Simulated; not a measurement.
This is a single-point calculation with the program on YOF in the PbFCl-type structure; the level of theory is PBE+SOC. Cell and atoms come from a relaxation with r2SCAN.

```yaml
crystal:
  lattice:
    - [3.8659754526, 0.0, 0.0]
    - [0.0, 3.8659754526, 0.0]
    - [0.0, 0.0, 5.4952158659]
  atoms:
    - { symbol: O, position: [0.5, 0.5, 0.0] }
    - { symbol: O, position: [0.0, 0.0, 0.0] }
    - { symbol: "Y", position: [0.5, 0.0, 0.8029226463] }
    - { symbol: "Y", position: [0.0, 0.5, 0.1970773537] }
    - { symbol: F, position: [0.5, 0.0, 0.4011748608] }
    - { symbol: F, position: [0.0, 0.5, 0.5988251392] }
kpoints:
  mp_grid: { grid: [6, 6, 6] }
  band_path:
    path:
      - [0.0, 0.0, 0.0]
      - [0.0, 0.5, 0.0]
      - [0.5, 0.5, 0.0]
      - [0.0, 0.0, 0.5]
      - [0.0, 0.5, 0.5]
      - [0.5, 0.5, 0.5]
      - [0.244792, 0.244792, -0.5]
    npoints: 1
hamiltonian:
  xc: pbe
scf:
  occupations: { method: fixed }
  n_extra_bands: 10
magnetization:
  noncollinear: true
  spin_orbit: true
output:
  forces: true
  stress: true
  eigenvalues: true
  write_density: true
  write_potential: true
  elf: true
  volumetric_format: npy
```

The output follows, shortened, with numbered blanks.
```
scf.n_extra_bands = 10 over 48 filled bands (N_el = 48.0): the run solves 58 bands
Functional definition: PBE
Crystal: 6 atoms, lattice volume = 82.130 Å³
[1]
Symmetry: 16 space group operations + 16 with time reversal
Magnetic group: BNS 129.412 (UNI 1072)
k-points: 40 of 216
Projection manifold: j_resolved (fully-relativistic pseudo-atomic orbitals)
SCF converged after 10 iterations
Free energy (F): -10462.603359 eV
[2]
--- Forces (eV/Å), atoms counted from 1 ---
[3]
--- Stress (GPa, compression-positive) ---
        2.831438       0.000000       0.000000
        0.000000       2.831438       0.000000
        0.000000       0.000000       2.438930
  P = ⅓ Tr σ = 2.7006 GPa (27.006 kbar)
--- Band table (eV; the first three rows and the last of 40) ---
[4]
```

The rows of the band table are 0: (0, 0, 0) = Γ, 1: (0, 0, 1/6), 2: (0, 0, 1/3), 39: (-1/2, -1/2, -1/2) = A.

Q: Fill in the blanks. They hold the Fermi energy and the band table, the forces, cutoff and plane waves at Γ.

A:
```
[1]
Basis set: ecut = 420 eV, 1627 PW (Γ)
[2]
Fermi energy:    7.583757 eV
[3]
  atom   1  O       0.00000      0.00000      0.00000
  atom   2  O       0.00000      0.00000      0.00000
  atom   3  Y       0.00000      0.00000    -0.02535
  atom   4  Y       0.00000      0.00000      0.02535
  atom   5  F       0.00000      0.00000      0.04743
  atom   6  F       0.00000      0.00000    -0.04743
[4]
  k-point 0: bands = […, 5.5983, 5.5983, 5.7562, 5.7562, 7.3441, 7.3441, 7.3863, 7.3863, 12.5463, 12.5463, 13.4039, 13.4039, 13.8278, 13.8278, …]
  k-point 1: bands = […, 5.5840, 5.5840, 5.8077, 5.8077, 7.3769, 7.3769, 7.4211, 7.4211, 12.7583, 12.7583, 13.4392, 13.4392, 14.0163, 14.0163, …]
  k-point 2: bands = […, 5.6235, 5.6235, 5.8972, 5.8972, 7.4414, 7.4414, 7.4891, 7.4891, 13.3610, 13.3610, 13.5173, 13.5173, 14.5175, 14.5175, …]
  k-point 39: bands = […, 7.0407, 7.0407, 7.0407, 7.0407, 7.0761, 7.0761, 7.0761, 7.0761, 14.0984, 14.0984, 14.0984, 14.0984, 14.2988, 14.2988, …]
```
Only the leading digits can be foreseen; the rest is this run's record.

PBE+SOC gives an indirect gap of 4.93 eV, from A–Z (0.51 of the way from A) to Γ; the least direct gap is 5.16 eV at Γ. The mean pressure at these positions is +2.70 GPa, compression counted positive. The largest force is 0.05 eV/Å.

It took 40 s on 1 × NVIDIA H100 80GB HBM3 with 2 threads of AMD EPYC 7R13 Processor (Zen 3), on a shared host, load about 4.1 per core; peak host memory 1.4 GiB.

The calculation is non-magnetic, and the structure need not be a phase that has been made.
